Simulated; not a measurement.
## From the elastic tensor of YbSi$_{2}$Os$_{2}$ to moduli and sound speeds

Theory: DFT PBE, scalar-relativistic, plane waves, PAW. Plane waves to 420 eV; Γ-centred k mesh 10×10×10; Gaussian smearing of 0.10 eV. No spin polarisation.

Space group I4/mmm (No. 139), tetragonal, a = 4.156 Å, c = 9.770 Å. Around Yb lie 8 Si at 3.19 Å, 8 Os at 3.21 Å and 2 Si at 3.64 Å; Si is surrounded by 4 Os at 2.40 Å, 1 Si at 2.49 Å, 4 Yb at 3.19 Å and 1 Yb at 3.64 Å; Os has 4 Si at 2.40 Å, 4 Os at 2.94 Å and 4 Yb at 3.21 Å.

The cell was found by a structure search, and a cell as deposited in COD relaxes into it. In a metal, frequencies and elastic constants depend on the k mesh and the smearing, soft modes and shear constants most. Spin–orbit coupling is left out, which matters for heavy elements. The open f shell has no Hubbard U here.

Relaxed-ion constants (GPa, on the Cartesian axes of the calculation):
```
253.8  95.4 113.0   0.0   0.0   0.0
 95.4 253.8 113.0   0.0   0.0   0.0
113.1 113.1 223.6   0.0   0.0   0.0
  0.0   0.0   0.0  77.0   0.0   0.0
  0.0   0.0   0.0   0.0  77.0   0.0
  0.0   0.0   0.0   0.0   0.0  93.5
```

Density 11.999 g/cm³; 5 atoms in 84.37 Å³.

* Bulk modulus, Voigt / Reuss / Hill: 152.7 / 152.6 / 152.7 GPa
* Shear modulus, Voigt / Reuss / Hill: 76.8 / 74.9 / 75.9 GPa
* Young's modulus: 195 GPa
* Poisson ratio: 0.287
* Pugh ratio B/G: 2.01 (over 1.75, the rule of thumb for ductile)
* Universal anisotropy index: 0.13
* Longitudinal and transverse sound speeds: 4599 and 2515 m/s
* Debye temperature from the mean sound speed: 325 K

The PBE elastic-constant run behind this (5 atoms in its input) took 13 min of wall time on one thread of Intel Xeon 6975P-C (Granite Rapids), with a peak memory of 1 GiB. Command: `dft run input.yaml --threads 1 --pin off --max-ram 2560MiB --backend cpu --events-out ev --progress --plain --runs-dir out`. The host was shared, and the program was a development build.
